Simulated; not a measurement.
GePd: band structure with r2SCAN

Crystal: GePd.

```
Ge Pd
1.0
     3.17167    0.00000    0.00000
     0.00000    3.17167    0.00000
     0.00000    0.00000    3.17167
Ge Pd
1 1
Direct
  0.00000 0.00000 0.00000
  0.50000 0.50000 0.50000
```

The cell was built by a generator and needn't be a form met in nature.

* Program: an electronic-structure code
* Task: band structure
* Functional: r2SCAN
* Potentials or basis: built-in PAW
* Cutoff: 500 eV (not typed: the program's choice for these potentials)
* k mesh: 8 × 8 × 8
* Occupations: fermi-dirac, width 0.05 eV
* Spin: spin-orbit coupling, no magnetisation
* Path: [["G", "X", "M", "G", "R", "X"], ["M", "R"]]
* Points for each segment of the path: 14

```yaml
Pressure: -3.5 GPa
Band_gap_on_the_k_mesh: none (metal or under the smearing width)
```

Levels at the corners of the path, in eV from the Fermi level:
```csv
point,band 28,band 29,band 30,band 31,band 32,band 33,band 34,band 35,band 36,band 37
Γ,-2.58,-2.30,-2.30,2.08,2.08,2.49,2.49,2.49,2.49,7.00
X,-3.62,-2.39,-2.39,-1.26,-1.26,6.43,6.43,6.73,6.73,8.42
M,-3.20,-3.08,-3.08,-1.79,-1.79,-0.45,-0.45,2.47,2.47,5.66
Γ,-2.58,-2.30,-2.30,2.08,2.08,2.49,2.49,2.49,2.49,7.00
R,-1.74,-1.74,-1.74,3.06,3.06,3.27,3.27,3.27,3.27,3.30
X,-3.62,-2.39,-2.39,-1.26,-1.26,6.43,6.43,6.73,6.73,8.42
M,-3.20,-3.08,-3.08,-1.79,-1.79,-0.45,-0.45,2.47,2.47,5.66
R,-1.74,-1.74,-1.74,3.06,3.06,3.27,3.27,3.27,3.27,3.30
```

It took 20 s on 2 threads of Arm Neoverse V1 (shared host), peak memory 0.54 GiB.

Caveat: the PAW data sets come from PBE, with cores solved anew for the run's functional, which leaves a small shift of forces and pressure.
